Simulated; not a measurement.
Single point with r2SCAN, collinear spin. Cutoff 500 eV, PAW datasets, 5×5×2 (shifted by 0.5, 0.5, 0 steps) k mesh, fermi-dirac filling (width 0.1 eV).

Computed maps in the lattice plane spanned by a (left to right, 3.92 Å, 12 points from zero) and b (bottom to top, 4.06 Å, 12 points from zero), 89° apart, at height 0.505 along c. The fields are smooth PAW ones with compensation charges, not the true ones near nuclei.

Valence density. Digits on a logarithmic scale: 0 up to 0.03 e/Å³, each further digit a factor of 1.6, 9 from 1.3 e/Å³ up:
```
456665444444
469998543333
599999643333
599999743334
579999644334
457886545554
555665557886
655555579999
755555699999
654445589999
544444469998
444444445665
```

ELF. Ten even steps from '0' (0.11) to '9' (0.90):
```
000000000000
001210000000
013861000000
014982000000
001321000000
000000000000
011112100100
013443101431
003443004982
002442003761
001221001110
000000000000
```

**Question.** The cell is LaCuSeO. Which atoms lie within 0.2 Å of this plane, and where (fractions of a and b)?

**Answer.** Cu at (0.27, 0.69), Cu at (0.78, 0.23). The whole cell:
```
CELL_PARAMETERS angstrom
3.91545 0.03241 0.05803
0.03241 4.05943 0.02160
0.12552 0.04672 9.18479
ATOMIC_POSITIONS crystal
Cu 0.26946 0.69429 0.50467
Cu 0.77619 0.22939 0.49674
La 0.27593 0.17573 0.13596
La 0.72892 0.77412 0.85564
Se 0.29643 0.27979 0.64967
Se 0.75002 0.71958 0.31294
O 0.20941 0.78328 0.97175
O 0.74835 0.31616 0.99910
```

The state carries no moments; the state need not be the lowest.

Origin: a strained cell with displaced atoms, so it need not be a known compound. Caveats: the input typed no starting moments; atoms or cell far from equilibrium; f levels without a U or exact exchange are poorly placed.

Cost: the run behind this (8 atoms in its input) needed 3.5 min of wall time on one thread (processor not recorded). The program was a development build.
